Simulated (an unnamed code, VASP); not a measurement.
One calculation of SiS2, two programs

INCAR

```
PREC = Accurate
ENCUT = 600
EDIFF = 1E-6
ISMEAR = 0
SIGMA = 0.1
LREAL = False
LASPH = True
NELM = 60
ALGO = Normal
ISIF = 3
LWAVE = False
LCHARG = False
GGA = PE
IBRION = 2
NSW = 100
EDIFFG = -0.01
```

KPOINTS

```
regular mesh
0
Gamma
  6 6 6
```

POSCAR

```
SiS2
1.0
   -4.4081463590      4.4081463590      4.4081463590
    4.4081463590     -4.4081463590      4.4081463590
    4.4081463590      4.4081463590     -4.4081463590
Si S
3 6
Direct
    0.5000000000      0.0000000000      0.5000000000
    0.5000000000      0.5000000000      0.0000000000
    0.0000000000      0.5000000000      0.5000000000
    0.5000000000      0.7500000000      0.2500000000
    0.5000000000      0.2500000000      0.7500000000
    0.2500000000      0.7500000000      0.5000000000
    0.7500000000      0.2500000000      0.5000000000
    0.2500000000      0.5000000000      0.7500000000
    0.7500000000      0.5000000000      0.2500000000
```

Input for the unnamed code:

```yaml
crystal:
  lattice:
    - [-4.408146359, 4.408146359, 4.408146359]
    - [4.408146359, -4.408146359, 4.408146359]
    - [4.408146359, 4.408146359, -4.408146359]
  atoms:
    - { symbol: Si, position: [0.5, 0.0, 0.5] }
    - { symbol: Si, position: [0.5, 0.5, 0.0] }
    - { symbol: Si, position: [0.0, 0.5, 0.5] }
    - { symbol: S, position: [0.5, 0.75, 0.25] }
    - { symbol: S, position: [0.5, 0.25, 0.75] }
    - { symbol: S, position: [0.25, 0.75, 0.5] }
    - { symbol: S, position: [0.75, 0.25, 0.5] }
    - { symbol: S, position: [0.25, 0.5, 0.75] }
    - { symbol: S, position: [0.75, 0.5, 0.25] }
basis:
  ecutwfc: 420
kpoints:
  mp_grid: { grid: [6, 6, 6] }
hamiltonian:
  xc: pbe
scf:
  occupations: { method: gaussian, width: 0.1 }
output:
  forces: true
  stress: true
  eigenvalues: true
relax:
  adjacent_minimum: "off"
  f_tol: 0.01
  max_steps: 80
  cell: { stress_tol: 0.05 }
```

Alike in both runs: task relaxation of cell and atoms; functional PBE; k mesh 6 × 6 × 6; occupations gaussian, width 0.1 eV; no spin polarisation.

```csv
,VASP,unnamed code
version,VASP 6.6.1,unnamed code
potentials or method,"VASP PAW PBE potentials, release 64 (Si, S)","scalar-relativistic, plane waves, PAW"
plane-wave cutoff (eV),600,420
valence electrons in the cell,48,48
```

|  | VASP | unnamed code | unnamed code less VASP |
| --- | --- | --- | --- |
| gap on the k mesh at the Fermi level, each at its own relaxed structure (eV) | none | none | - |
| relaxed volume (Å³/atom) | 38.44 | 38.50 | +0.056 |
| relaxed cell length with the largest relative difference (Å) | 7.660 | 7.664 | +0.0037 |

A gap of «none» marks a metal or a gap that the smearing closes.

Cost of the runs:

- unnamed code: 49 s of wall time on 1 thread of an Arm Neoverse V1, started by `dft run input.yaml --threads 1 --pin off --max-ram 2048MiB --backend cpu --events-out ev --progress --plain --runs-dir out`.

Each run was timed once on a host shared with other jobs, which can slow it. The unnamed code's time covers its whole relaxation, of 4 steps. The unnamed code was a development build. These times show the scale of the cost.
